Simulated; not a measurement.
All numbers below come from an electronic-structure code, DFT PBE, scalar-relativistic, plane waves, PAW. Cutoff 420 eV, Γ-centred meshes of about 0.25 Å⁻¹ or finer for metals and 0.3 Å⁻¹ for insulators (2π included), Gaussian smearing. Collinear spin where magnetic atoms keep a moment.

These are static total energies at zero pressure.

Two relaxed structures of RhBr2F:

1. (ferromagnetic moments up to 1.0 μB)

```
Rh Br F
1.0
     4.16177   -3.87395    0.00000
     4.16177    3.87395    0.00000
    -0.94298    0.00000    3.88462
Rh Br F
1 2 1
Direct
  0.50000 0.50000 0.00000
  0.20791 0.20791 0.85544
  0.79209 0.79209 0.14456
  0.50000 0.50000 0.50000
```

2. (no moments)

```
Rh Br F
1.0
     2.04165   -7.13239    0.00000
     2.04165    7.13239    0.00000
     0.00000    0.00000    3.66046
Rh Br F
1 2 1
Direct
  0.00000 0.00000 0.00000
  0.11826 0.88174 0.50000
  0.88174 0.11826 0.50000
  0.50000 0.50000 0.00000
```

Task: Which form is favoured at zero pressure, and by what margin per atom?

Result: Cell 2 is lower, by 0.38 eV/atom. Cell 1 has space group C2/m (No. 12), 31.3 Å³/atom and no gap on its mesh; cell 2 has space group Cmmm (No. 65), 26.7 Å³/atom and no gap. Counting Br or F atoms around Rh (for each partner element, those within 1.25 times its shortest distance or 1.15 times the sum of covalent radii, where it is the nearest in units of that sum or under 1.3), cell 1 has Rh 4 and cell 2 has Rh 6. Their magnetic states differ too. In cell 1, Rh is surrounded by 2 F at 2.00 Å and 2 Br at 2.36 Å; Br has 1 Rh at 2.36 Å; F is surrounded by 2 Rh at 2.00 Å. In cell 2, Rh has 2 F at 2.04 Å and 4 Br at 2.49 Å; around Br lie 2 Rh at 2.49 Å; F is surrounded by 2 Rh at 2.04 Å. Both come from trial cells of a structure search, whose lowest cell (P-1, 26.1 Å³/atom) lies 19 meV/atom below the lower of the two.

No dispersion correction is applied, so the spacing and binding between layers, chains or molecules are poorly described (C2/m, Cmmm), and this can change margins and order among such cells. Another magnetic order may lie lower. Cell 2 has imaginary phonons (to 149i cm⁻¹), so it is a saddle point at this level. Other cells relaxed within their symmetry can be saddle points. Some types were kept out of the candidates beforehand, so the set may lack a known form.

Wall times, where recorded: PBE cell relaxation (3 runs, 4 to 8 atoms), 99 s to 5.1 min each on 1 to 4 threads; PBE phonon run, 23 min on 3 threads. They ran on Arm Neoverse V1. Launch command of the longest: `dft run input.yaml --threads 3 --pin off --max-ram 7680MiB --backend cpu --events-out ev --progress --plain --runs-dir out`. The times give a sense of scale, and aren't a controlled comparison. The hosts were shared, and the program was a development build.
